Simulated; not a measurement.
# C: from a guess to a relaxed structure

Aim: relax a trial structure of C and see where it ends.

Program: an electronic-structure code. Level of theory: DFT PBE, scalar-relativistic, plane waves, PAW. These are calculated values, not measurements.

## Step 1: The starting structure

The structure is cubic, space group Ia-3 (No. 206). The conventional cell has a = 4.252 Å, b = 4.252 Å, c = 4.252 Å, α = 90.00°, β = 90.00°, γ = 90.00°. C (site symmetry 3) has 4 C at 1.49 to 1.53 Å as nearest neighbours.

As a file:

```cif
data_structure
_symmetry_space_group_name_H-M 'P 1'
_symmetry_Int_Tables_number 1
_cell_length_a 3.6820
_cell_length_b 3.6820
_cell_length_c 3.6820
_cell_angle_alpha 109.471
_cell_angle_beta 109.471
_cell_angle_gamma 109.471
_cell_volume 38.43
loop_
_atom_site_label
_atom_site_type_symbol
_atom_site_fract_x
_atom_site_fract_y
_atom_site_fract_z
_atom_site_occupancy
C1 C 0.70215 0.70215 0.70215 1
C2 C 0.50000 0.00000 0.79785 1
C3 C 0.79785 0.50000 0.00000 1
C4 C 0.00000 0.79785 0.50000 1
C5 C 0.29785 0.29785 0.29785 1
C6 C 0.50000 0.00000 0.20215 1
C7 C 0.20215 0.50000 0.00000 1
C8 C 0.00000 0.20215 0.50000 1
```

Recipe of the guess: 4-connected net of one element (Ia-3, No. 206). The dimensions are guesses.

## Step 2: Probe: one point on a coarse mesh

The input, input.yaml:

```yaml
crystal:
  lattice:
    - [-2.12580339, 2.12580339, 2.12580339]
    - [2.12580339, -2.12580339, 2.12580339]
    - [2.12580339, 2.12580339, -2.12580339]
  atoms:
    - { symbol: C, position: [0.70214999, 0.70214999, 0.70214999] }
    - { symbol: C, position: [0.5, 0.0, 0.79785001] }
    - { symbol: C, position: [0.79785001, 0.5, 0.0] }
    - { symbol: C, position: [0.0, 0.79785001, 0.5] }
    - { symbol: C, position: [0.29785001, 0.29785001, 0.29785001] }
    - { symbol: C, position: [0.5, 0.0, 0.20214999] }
    - { symbol: C, position: [0.20214999, 0.5, 0.0] }
    - { symbol: C, position: [0.0, 0.20214999, 0.5] }
basis:
  ecutwfc: 420
kpoints:
  mp_grid: { grid: [6, 6, 6] }
hamiltonian:
  xc: pbe
scf:
  occupations: { method: gaussian, width: 0.1 }
  lower_state_search: "off"
output:
  forces: true
  stress: true
  eigenvalues: true
```

Command:

```console
> dft run input.yaml --threads 1 --pin off --max-ram 2048MiB --backend cpu --events-out ev --progress --plain --runs-dir out
```

The log of the run (excerpt; [...] marks lines left out):

```text
[...]
SCF converged after 6 iterations
Free energy (F): -1999.096949 eV
[...]
E sigma→0 (E₀):  -1999.096948 eV
Entropy (-TS):   -0.000001 eV (-0.000 meV/atom)
Fermi energy:    17.357922 eV
[...]
--- Forces (eV/Å), atoms counted from 1 ---
  atom   1  C     -1.44071341    -1.44071341    -1.44071341
  atom   2  C      1.44071341     1.44071341    -1.44071341
  atom   3  C     -1.44071341     1.44071341     1.44071341
  atom   4  C      1.44071341    -1.44071341     1.44071341
  atom   5  C      1.44071341     1.44071341     1.44071341
  atom   6  C     -1.44071341    -1.44071341     1.44071341
  atom   7  C      1.44071341    -1.44071341    -1.44071341
  atom   8  C     -1.44071341     1.44071341    -1.44071341
[...]
--- Stress (GPa, compression-positive) ---
       72.138997       0.000000      -0.000000
        0.000000      72.138997      -0.000000
        0.000000       0.000000      72.138997
  P = ⅓ Tr σ = 72.1390 GPa (721.390 kbar)
--- Band table (eV; the first three rows and the last of 18) ---
  k-point 0: bands = ["-7.1334", "3.9205", "3.9205", "3.9205", "4.9893", "5.5792", "5.5792", "5.5792", "5.8246", "5.8246", "8.2316", "8.2316", "8.2316", "13.4895", "13.4895", "14.3381", "23.4251", "23.4251", "23.4251", "26.1638", "26.1638", "26.1638", "30.9756"]
[...]
```

Run time: 1.3 s. Hardware: 1 thread of Arm Neoverse V2, shared host; peak memory 0.27 GiB.

The probe gives pressure 72.1 GPa, largest force 2.50 eV/Å, gap on this mesh 0.51 eV. A cheap, loose relaxation comes first.

[end of part 1 of 3]
